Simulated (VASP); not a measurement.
Runs of VASP 6.6.1 on Si49H20. The cell holds a slab with vacuum, 69 atoms: a = 10.862 Å, b = 10.862 Å, c = 23.428 Å, α = 90.00°, β = 90.00°, γ = 90.00°. The cell was built by a generator and needn't be a form met in nature.

```tsv
level	grid for exact exchange (PRECFOCK)	screening parameter	gap on the mesh (eV)	largest force (eV/Å)
HSE06+D3(BJ)	Normal	0.2 1/A	1.04	0.58
RPBE+D3(BJ)	-	-	0.53	0.47
PBEsol	-	-	(b)	(c)
RPBE	-	-	0.53	(a)
optB86b-vdW	-	-	0.51	0.38
```

Alike in all rows: task single point; potentials or basis VASP PAW PBE potentials, release 64 (Si, H); no spin polarisation; cell as given; k mesh 1 × 1 × 1; cutoff (eV) 400; smearing gaussian 0.05 eV.

Problem. Fill in the values left out.

Solution. (a) 0.44; (b) 0.46; (c) 0.35.

Caveats: the PAW data sets were made with another functional, which shifts forces and pressure a little.

A k mesh can miss the band edges.

Runs at the PBE level aren't shown here.

Timing: 5 timed runs behind this (inputs of 69 atoms) took 94 s to 11 min of wall time each (median 1.9 min), on 8 MPI ranks of Intel Xeon 6975P-C (Granite Rapids). The hosts were shared, so the times are rough.
